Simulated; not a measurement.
**ZrB3: competing structures**

Computed with DFT PBE, scalar-relativistic, plane waves, PAW. All cells share a 420 eV cutoff and Γ-centred k meshes spaced at most about 0.3 Å⁻¹ (about 0.25 or finer for metals, 2π included). No spin polarisation.

The zero of energy is the elements' standard structures at the same level; no fitted shifts are applied.

These are static total energies at zero pressure. Larger cells and other orderings weren't all tried, so the list isn't exhaustive. The k mesh leaves some 4 meV/atom of noise in the energy of each metallic cell.

Invented guesses were relaxed alike, and ends that match in structure were merged. ΔE counts from the first row. Coordination counts B atoms around Zr (those within 1.25 times the shortest such distance or 1.15 times the sum of covalent radii; a plus sign parts nearer from farther groups). The ends were matched against large subsets of the Crystallography Open Database and the Materials Project, so a missing match doesn't prove that a structure is unreported.

| # | reached from | type and space group | atoms | Å³/atom | coordination | ΔE (meV/atom) | gap on mesh (eV) | in databases |
| --- | --- | --- | --- | --- | --- | --- | --- | --- |
| 1 | RuBr3 type (P6_3/mcm), changed on relaxing | P6/mmm (No. 191) | 4 | 9.9 | Zr 12 | 0 | 0.00 | no match |
| 2 | ReO3 type (P6_322) | P6_322 (No. 182) | 8 | 11.3 | Zr 6 | 558 | 0.00 | no match |
| 3 | BCl3 type (P6_3/m), changed on relaxing | Ni3Sn (D0_19), P6_3/mmc (No. 194) | 8 | 11.8 | Zr 12 | 680 | 0.00 | no match |
| 4 | Cu3Pd type (P4/mmm), changed on relaxing | Cu3Au (L1_2), Pm-3m (No. 221) | 4 | 10.1 | Zr 12 | 690 | 0.00 | no match |
| 5 | TiAl3 (D0_22) type (I4/mmm) | TiAl3 (D0_22), I4/mmm (No. 139) | 4 | 10.4 | Zr 4+8 | 779 | 0.00 | no match |
| 6 | Li3N type (P6/mmm) | anti-Li3N, P6/mmm (No. 191) | 4 | 16.4 | Zr 8 | 2000 | 0.00 | no match |

The lowest: Space group P6/mmm (No. 191), hexagonal, a = 3.579 Å, c = 3.582 Å. Around Zr lie 12 B at 2.53 Å; around B lie 4 B at 1.79 Å and 4 Zr at 2.53 Å. Its energy over the elements is −0.20 eV/atom. A negative formation energy is needed for stability but isn't enough: competing phases decide. An observed structure of this formula, if there is one, may be missing.

```xyz
4
Lattice="3.5786 0.0000 0.0000 -1.7893 3.0991 0.0000 0.0000 0.0000 3.5825" Properties=species:S:1:pos:R:3 pbc="T T T"
Zr    0.0000    0.0000    0.0000
B     0.8946    1.5496    1.7912
B    -0.8946    1.5496    1.7912
B     1.7893    0.0000    1.7912
```

The second: Space group P6_322 (No. 182), hexagonal, a = 5.252 Å, c = 3.773 Å. Zr has 6 B at 2.42 Å; B is surrounded by 2 B at 1.73 Å, 4 B at 2.13 Å and 2 Zr at 2.42 Å. Counting B atoms around Zr, the first has Zr 12 and the second has Zr 6. The first holds B–B nets (shortest 1.79 Å); the second holds B–B units of three or more atoms (shortest 1.73 Å). Cells relaxed within their symmetry can be saddle points.

Space group P6_322 (No. 182). a = 5.252 Å, b = 5.252 Å, c = 3.773 Å, α = 90.00°, β = 90.00°, γ = 120.00°
```json
{"atom": "Zr", "site": "2c", "symmetry": "3.2", "x": "0.3333", "y": "0.6667", "z": "0.2500"}
{"atom": "B", "site": "6g", "symmetry": ".2.", "x": "0.1897", "y": "0.0000", "z": "0.0000"}
```

Some structure types and database cells were kept out of the candidates from the start, so a known form may be missing.

The kagome boron net of the P6/mmm cell is the clear favourite, 558 meV/atom below the next structure, and it is the only entry that lies below the elements in energy. Zirconium coordination alone can't explain this, since the Cu3Au-type cell also has Zr 12 yet lies at 690 meV/atom. There, cubic close packing makes the B–B and Zr–B contacts equally long, whereas the kagome net combines short B–B links of 1.79 Å with twelve Zr–B contacts. The preference therefore probably comes from delocalised, multicentre boron bonding, supported by electron donation from zirconium and Zr d–B p mixing. Density isn't a sufficient guide either, as the second structure is less dense than the Cu3Au-type cell but lower in energy.

The modest energy gain of −0.20 eV/atom is no sign of a stable triboride. ZrB2, with its honeycomb boron layers, is a very strongly bound refractory compound, so even the best cell here would probably decompose into the diboride and boron.
